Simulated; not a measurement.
The elements of this relaxed trial crystal are hidden behind letters.

```
lattice vectors (Å)
   4.1971   -1.9075    0.0000
   4.1971    1.9075    0.0000
  -0.0557    0.0000    4.0724
fractional positions
X 0.2863 0.2863 0.5001
Z 0.7277 0.7277 0.9986
Z 0.9845 0.9845 0.5013
```

The calculation used an electronic-structure code, DFT PBE, scalar-relativistic, plane waves, PAW. Plane waves to 420 eV, an 8×8×8 mesh through Γ for the 3-atom cell and 0.02 eV Gaussian smearing; no spin polarisation.

- Space group: Cm (No. 8)
- Conventional cell: a = 8.394 Å, b = 3.815 Å, c = 4.073 Å, β = 90.8°
- Volume per atom: 21.74 Å³
- Density: 3.55 g/cm³
- Formation energy: −0.342 eV/atom
- Gap on the 8×8×8 mesh of the 3-atom cell: 2.43 eV

Energies are uncorrected and count from the elements' standard states at the same level.

Question: X is an s-block element of period 6 and Z is an s-block element of period 1. Which elements are they?

Answer: X = Ba, Z = H, so the formula is BaH2. Density times volume gives a mean mass of 3.55 × 21.74/1.6605 = 46.5 u per atom, and this set has 46.4 u. Among the elements that the hints allow, only these give it. Around Ba lie 3 H at 2.53 Å and 4 H at 2.83 Å; H on its first site has 4 Ba at 2.83 Å and 2 H at 2.95–2.98 Å; around H on its second site lie 3 Ba at 2.53 Å and 2 H at 2.95–2.98 Å.

Kohn–Sham gaps at this level usually fall short of measured ones. This cell was reached by moving the atoms of another relaxed cell at random and relaxing again, last within the group found; it had no such test of its own.

Wall time of the runs with 3 atoms in the input, where recorded: PBE single point, 2.9 s; PBE cell relaxation, 63 s. They ran on one thread of Arm Neoverse V2. Launch command: `dft run input.yaml --threads 1 --pin off --max-ram 2048MiB --backend cpu --events-out ev --progress --plain --runs-dir out`. This isn't a like-for-like benchmark. The hosts were shared with other jobs. The program was a development build.
